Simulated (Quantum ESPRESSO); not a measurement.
The system is AgAu.

```
CELL_PARAMETERS angstrom
2.91800 0.00000 0.00000
0.00000 2.91800 0.00000
0.00000 0.00000 4.18952
ATOMIC_POSITIONS crystal
Ag 0.00000 0.00000 0.00000
Au 0.50000 0.50000 0.50000
```

The cell was built by a generator and needn't be a form met in nature.

```yaml
Program: Quantum ESPRESSO 7.5
Task: single point
Functional: PBE
Potentials_or_basis: SSSP 1.3 efficiency PBE
Cutoff: 816 eV
Density_cutoff: 3265 eV
k_mesh: 9 × 9 × 6
Occupations: fermi-dirac, width 0.05 eV
Spin: no spin polarisation
```

On this cell: pressure -0.4 GPa; largest force under 0.003 eV/Å; band gap on the k mesh none (metal or under the smearing width).

The same run follows on a disturbed copy (atoms moved at random, drawn with an rms of 0.05 Å):

```xyz
2
Lattice="2.9180 0.0000 0.0000 0.0000 2.9180 0.0000 0.0000 0.0000 4.1895" Properties=species:S:1:pos:R:3 pbc="T T T"
Ag   -0.0232    0.0080    0.0472
Au    1.4655    1.4945    2.0665
```

Question: What does the disturbed cell give?

Answer: The energy (extrapolated to zero smearing) moves by +8.6 meV/atom; pressure 0.0 GPa; largest force 0.423 eV/Å; band gap on the k mesh none (metal or under the smearing width).

Forces on the atoms (eV/Å):
```
Ag   0.066  0.061 -0.414
Au  -0.066 -0.061  0.414
```

Stress tensor (GPa, compression positive):
```
-0.33  0.03 -0.17
 0.03 -0.32 -0.15
-0.17 -0.15  0.61
```

Timing: of two timed runs behind this (PBE single point; inputs of 2 atoms), the shorter needed 44 s of wall time and the longer 3.2 min, on one thread of Arm Neoverse V1. Launch command: `OMP_NUM_THREADS=1 pw.x -in pw.in > pw.out`. The hosts were shared, so the times are rough.
